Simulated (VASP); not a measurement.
Set up this calculation in VASP 6.6.1, as the native input.

```yaml
Task: single point
Functional: PBE
Potentials_or_basis: VASP PAW PBE potentials, release 64 (Ti_sv, O)
Cutoff: 520 eV
k_mesh: 1 × 1 × 1
Occupations: gaussian, width 0.05 eV
Spin: no spin polarisation
Cell_repeated: 5 × 5 × 4
Further_INCAR_settings: LREAL = Auto; ALGO = Normal; EDIFF = 1e-05; NBANDS = 1006
```

The structure of TiO lies in POSCAR:

```
TiO
1.0
   15.0469500000      0.0000000000      0.0000000000
    0.0000000000     15.0469500000      0.0000000000
    0.0000000000      0.0000000000     14.7216800000
Ti O
100 100
Direct
    0.0006890000      0.0016380000      0.0006730000
   -0.0025980000      0.0018050000      0.2509100000
   -0.0010710000      0.0011590000      0.5007430000
    0.0005860000      0.0000570000      0.7511140000
   -0.0014680000      0.1996750000     -0.0009820000
    0.0011940000      0.2000790000      0.2494040000
   -0.0015590000      0.1994870000      0.5000170000
   -0.0005490000      0.2025800000      0.7520520000
   -0.0054050000      0.3962340000     -0.0003560000
   -0.0008420000      0.4004260000      0.2504430000
    0.0042220000      0.3977830000      0.4992310000
    0.0040730000      0.4012890000      0.7513510000
   -0.0010250000      0.5967140000      0.0003410000
    0.0002170000      0.5975530000      0.2486080000
   -0.0001440000      0.5981160000      0.4998000000
    0.0001900000      0.6000710000      0.7489680000
    0.0011840000      0.8017770000      0.0006540000
   -0.0016310000      0.8014590000      0.2489780000
    0.0017530000      0.7978630000      0.5018640000
   -0.0000400000      0.7975100000      0.7493600000
    0.2001080000      0.0005440000     -0.0020020000
    0.1977920000      0.0003980000      0.2490490000
    0.2004700000      0.0015140000      0.4966400000
    0.2005070000      0.0024420000      0.7493940000
    0.1983830000      0.2015000000      0.0005160000
    0.2017860000      0.1993120000      0.2469800000
    0.1997810000      0.1991110000      0.5015800000
    0.2003860000      0.1967480000      0.7475640000
    0.2017620000      0.4013550000     -0.0013050000
    0.1999980000      0.4008880000      0.2509550000
    0.2017470000      0.4005110000      0.4998070000
    0.1994840000      0.4021050000      0.7454130000
    0.1997240000      0.6000660000     -0.0029050000
    0.2006640000      0.5987020000      0.2517570000
    0.1997500000      0.6013340000      0.5024840000
    0.2007630000      0.5982540000      0.7469140000
    0.2034960000      0.7997780000     -0.0014030000
    0.2002880000      0.7996180000      0.2517370000
    0.2000680000      0.8000270000      0.4985440000
    0.2009360000      0.7979390000      0.7513570000
    0.4030380000     -0.0030400000     -0.0050260000
    0.4012300000      0.0050800000      0.2479600000
    0.3975060000      0.0011740000      0.4982870000
    0.3989910000     -0.0006940000      0.7510840000
    0.3991920000      0.2005540000     -0.0003600000
    0.3983160000      0.1993620000      0.2480630000
    0.4000130000      0.1977590000      0.4977730000
    0.4029050000      0.1998940000      0.7498900000
    0.4010200000      0.3991610000     -0.0004660000
    0.4008480000      0.4005630000      0.2476380000
    0.4016610000      0.3988230000      0.4978480000
    0.3982050000      0.3992210000      0.7533160000
    0.3976560000      0.6003190000     -0.0043560000
    0.3999970000      0.6017940000      0.2495180000
    0.3987450000      0.6004620000      0.5014270000
    0.4013230000      0.6039330000      0.7504260000
    0.3988190000      0.7997490000     -0.0001480000
    0.4002170000      0.7999400000      0.2503550000
    0.3966690000      0.8016540000      0.4988290000
    0.3976610000      0.8012720000      0.7526840000
    0.6009830000      0.0003210000     -0.0019000000
    0.6057250000      0.0017550000      0.2476780000
    0.5984460000      0.0001730000      0.4968320000
    0.6003360000     -0.0009150000      0.7524990000
    0.6019180000      0.1945940000      0.0000850000
    0.5967750000      0.2022120000      0.2503430000
    0.6010930000      0.1978760000      0.5037260000
    0.6040280000      0.1978770000      0.7507600000
    0.5986580000      0.3999530000     -0.0025790000
    0.6037230000      0.3980680000      0.2493970000
    0.6010000000      0.3987090000      0.4995120000
    0.5988760000      0.3997340000      0.7476150000
    0.5991270000      0.5995880000     -0.0006800000
    0.6001130000      0.5994160000      0.2515350000
    0.5993560000      0.5997280000      0.4986450000
    0.5989500000      0.5974790000      0.7510570000
    0.5977220000      0.7985130000      0.0007320000
    0.6008030000      0.7992020000      0.2458850000
    0.6008380000      0.8005180000      0.4971220000
    0.6015360000      0.7986020000      0.7477050000
    0.8001910000     -0.0003560000      0.0004130000
    0.7967990000      0.0036130000      0.2487720000
    0.7969300000      0.0012340000      0.4992770000
    0.8006480000     -0.0006770000      0.7498780000
    0.8004900000      0.1985110000      0.0013830000
    0.7990630000      0.1982660000      0.2501570000
    0.8008870000      0.1995430000      0.4982420000
    0.8012360000      0.1964900000      0.7478990000
    0.8000790000      0.3972860000      0.0000570000
    0.7998910000      0.4017920000      0.2481360000
    0.7987520000      0.4006640000      0.4949920000
    0.8061810000      0.3986070000      0.7485130000
    0.8017170000      0.5999210000     -0.0036260000
    0.8012500000      0.6017050000      0.2490830000
    0.7994390000      0.6009690000      0.4981480000
    0.8008740000      0.6003970000      0.7486250000
    0.7972240000      0.7995500000     -0.0017840000
    0.8019970000      0.8002870000      0.2515940000
    0.8002680000      0.8005240000      0.4984040000
    0.8013320000      0.8035580000      0.7493690000
   -0.0011820000     -0.0003150000      0.1240190000
   -0.0013990000      0.0002760000      0.3744070000
    0.0028690000      0.0000000000      0.6256600000
    0.0018980000     -0.0006000000      0.8779280000
   -0.0012610000      0.1983880000      0.1242540000
   -0.0002290000      0.1972060000      0.3749280000
   -0.0033250000      0.2027760000      0.6248350000
   -0.0012800000      0.1981890000      0.8742170000
   -0.0004450000      0.3979170000      0.1231260000
   -0.0003730000      0.3989620000      0.3769140000
    0.0022690000      0.4000320000      0.6259650000
   -0.0026620000      0.4012710000      0.8749380000
    0.0009660000      0.6031910000      0.1203520000
    0.0005200000      0.5978090000      0.3762070000
   -0.0026180000      0.5990120000      0.6254130000
    0.0012230000      0.6001490000      0.8733840000
   -0.0011040000      0.8017630000      0.1249890000
   -0.0033570000      0.8016820000      0.3758480000
    0.0017410000      0.7993290000      0.6266880000
   -0.0021160000      0.8011360000      0.8740010000
    0.2013440000      0.0020050000      0.1235000000
    0.1998980000      0.0000780000      0.3774240000
    0.2014170000     -0.0024310000      0.6259330000
    0.2014860000      0.0042340000      0.8715780000
    0.1989310000      0.2026580000      0.1222390000
    0.1976090000      0.2010310000      0.3770750000
    0.1986670000      0.2010770000      0.6252380000
    0.2030280000      0.1999970000      0.8770180000
    0.1981990000      0.3996310000      0.1248030000
    0.2022710000      0.4011560000      0.3734680000
    0.2013600000      0.4015360000      0.6247720000
    0.1994860000      0.3996140000      0.8715460000
    0.2003760000      0.6004680000      0.1232360000
    0.2014800000      0.5972630000      0.3738760000
    0.1990530000      0.6039630000      0.6217410000
    0.2011220000      0.6018780000      0.8757700000
    0.2023560000      0.7980010000      0.1203530000
    0.2015290000      0.7976160000      0.3743350000
    0.1976500000      0.8020980000      0.6267630000
    0.1985640000      0.8018010000      0.8752470000
    0.3997220000      0.0001140000      0.1245870000
    0.4012260000      0.0006190000      0.3742880000
    0.4020060000     -0.0012190000      0.6255850000
    0.4008420000      0.0029480000      0.8739700000
    0.4034750000      0.2003510000      0.1246050000
    0.3986590000      0.2011690000      0.3751000000
    0.3978000000      0.1977510000      0.6238680000
    0.3986520000      0.2021740000      0.8778030000
    0.4017320000      0.4007140000      0.1241270000
    0.4001090000      0.4017640000      0.3793430000
    0.4018200000      0.3994410000      0.6250770000
    0.3990380000      0.3984400000      0.8746250000
    0.4003900000      0.6036600000      0.1251060000
    0.4027060000      0.6035240000      0.3751610000
    0.4032060000      0.6014250000      0.6241490000
    0.4005290000      0.6000460000      0.8745270000
    0.3996040000      0.8002880000      0.1258850000
    0.3982360000      0.7999810000      0.3718980000
    0.4005200000      0.8012430000      0.6253340000
    0.4005700000      0.8011760000      0.8736450000
    0.5995230000      0.0010190000      0.1270420000
    0.6007870000      0.0050900000      0.3748140000
    0.6019930000      0.0025260000      0.6247270000
    0.5983640000     -0.0023580000      0.8753310000
    0.6022140000      0.2005420000      0.1253520000
    0.5992440000      0.2011190000      0.3706480000
    0.6004630000      0.2000560000      0.6222080000
    0.6043380000      0.1972340000      0.8728040000
    0.5976060000      0.4022140000      0.1231900000
    0.6013330000      0.4011710000      0.3755290000
    0.5973930000      0.3987800000      0.6284090000
    0.5974270000      0.3983420000      0.8746690000
    0.6016130000      0.6005020000      0.1265120000
    0.5978720000      0.6018840000      0.3761600000
    0.5968210000      0.6030700000      0.6296710000
    0.5984680000      0.6001110000      0.8778480000
    0.5970470000      0.7960330000      0.1223570000
    0.5988690000      0.7988470000      0.3762380000
    0.6005350000      0.7975160000      0.6261560000
    0.6037360000      0.8023870000      0.8770200000
    0.8000400000      0.0019610000      0.1230310000
    0.8014970000     -0.0001740000      0.3773050000
    0.8009290000     -0.0021730000      0.6252610000
    0.8024290000     -0.0022510000      0.8738610000
    0.7984670000      0.1970180000      0.1269590000
    0.8026140000      0.2015950000      0.3754940000
    0.7998960000      0.2004770000      0.6235090000
    0.8017820000      0.2020840000      0.8769000000
    0.7989410000      0.4001560000      0.1246620000
    0.8035660000      0.4003580000      0.3711650000
    0.8007950000      0.4037530000      0.6263960000
    0.8017530000      0.4000720000      0.8709830000
    0.7963910000      0.5975160000      0.1247420000
    0.8006180000      0.6013750000      0.3743060000
    0.8019080000      0.5994420000      0.6235640000
    0.8016980000      0.5981770000      0.8694390000
    0.7978870000      0.8001880000      0.1187230000
    0.7992880000      0.7993380000      0.3720930000
    0.7970440000      0.7990780000      0.6238850000
    0.8025120000      0.8007470000      0.8717790000
```

The cell was built by a generator and needn't be a form met in nature.

The cell isn't the ideal one: supercell [5, 5, 4], atoms moved at random, drawn with an rms of 0.05 Å.

One way to write it, as run:

INCAR

```
ALGO     = Normal         # electronic algorithm
EDIFF    = 1E-5           # SCF threshold, eV
ENCUT    = 520            # plane-wave cutoff, eV
GGA      = PE             # functional
ISIF     = 2              # what is computed and relaxed
ISMEAR   = 0              # smearing method
LASPH    = T              # aspherical terms in the spheres
LCHARG   = F              # write CHGCAR
LREAL    = Auto         
LUSENCCL = F            
LWAVE    = F              # write WAVECAR
NBANDS   = 1006           # bands
NELM     = 100            # most SCF steps
NSIM     = 4            
PREC     = Accurate       # precision mode
SIGMA    = 0.05           # smearing width, eV
```

KPOINTS

```
k-points
0
Gamma
  1 1 1
```

Potentials or basis: VASP PAW PBE potentials, release 64 (Ti_sv, O).

The run is started by

```bash
$ cat potpaw_PBE.64/Ti_sv/POTCAR potpaw_PBE.64/O/POTCAR > POTCAR
$ mpirun -np 1 vasp_gam > vasp.out
```

Results of the run:

```yaml
Pressure: 0.8 GPa
Largest_force: 2.252 eV/Å
Band_gap_on_the_k_mesh: 0.01 eV
```

Caveat: the k mesh is coarse (spacing up to 0.43 Å⁻¹), so the values aren't converged; an odd mesh through Γ misses points on the zone boundary, where band edges often lie; forces of over 1 eV/Å show positions far from the minimum, so gaps and moduli don't describe the material at rest.

Wall time 6.4 min on 1 × NVIDIA H100 80GB with 1 thread of AMD EPYC 7R13 Processor (Zen 3) (shared host), peak memory 3.1 GiB.
